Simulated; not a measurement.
Relaxing RbScS2

Method: DFT r2SCAN, scalar-relativistic, plane waves, PAW. Cutoff 500 eV, Γ-centred k mesh, Gaussian smearing, no spin polarisation in the final step.

The start puts RbScS2 on the sites of a reported NbSnS2 cell (P6_3/mmc, No. 194), with Rb in place of Nb, Sc in place of Sn, at a guessed volume.

```xyz
8
Lattice="3.4704 0.0000 0.0000 -1.7352 3.0055 0.0000 0.0000 0.0000 18.1352" Properties=species:S:1:pos:R:3 pbc="T T T"
Rb    0.0000    2.0037    4.5338
Rb    1.7352    1.0018   13.6014
Sc    0.0000    0.0000    0.0000
Sc    0.0000    0.0000    9.0676
S     0.0000    0.0000    2.9016
S     0.0000    0.0000   11.9692
S     0.0000    0.0000    6.1660
S     0.0000    0.0000   15.2335
```

Cell and atoms relax at zero pressure; the relaxation can't lower the symmetry of the start. After a coarse first stage the cell is made exact in the group found at 0.06 Å.

Q: Describe the relaxed structure.

A: It keeps P6_3/mmc (No. 194), but not the shape of the type it started on. Conventional cell: a = 4.815 Å, c = 17.191 Å. Around Rb lie 6 S at 3.44 Å; Sc has 2 S at 2.27 Å; around S lie 1 Sc at 2.27 Å.

```
Rb Sc S
1.0
     4.81494    0.00000    0.00000
    -2.40747    4.16986    0.00000
     0.00000    0.00000   17.19137
Rb Sc S
2 2 4
Direct
  0.33333 0.66667 0.25000
  0.66667 0.33333 0.75000
  0.00000 0.00000 0.00000
  0.00000 0.00000 0.50000
  0.00000 0.00000 0.13224
  0.00000 0.00000 0.63224
  0.00000 0.00000 0.36776
  0.00000 0.00000 0.86776
```

Q: What are its volume, density and gap?

A: The volume per atom is 43.15 Å³. The density is 1.87 g/cm³ and the gap on the 12×12×2 mesh is 0.39 eV.

The final run used a 12×12×2 mesh on its 8-atom cell and 0.02 eV smearing. Symmetry constrained the relaxation, so the result can be a saddle point.

Cost: 3 runs of about 6.8 core-minutes in all, on Arm Neoverse V1 (shared hosts).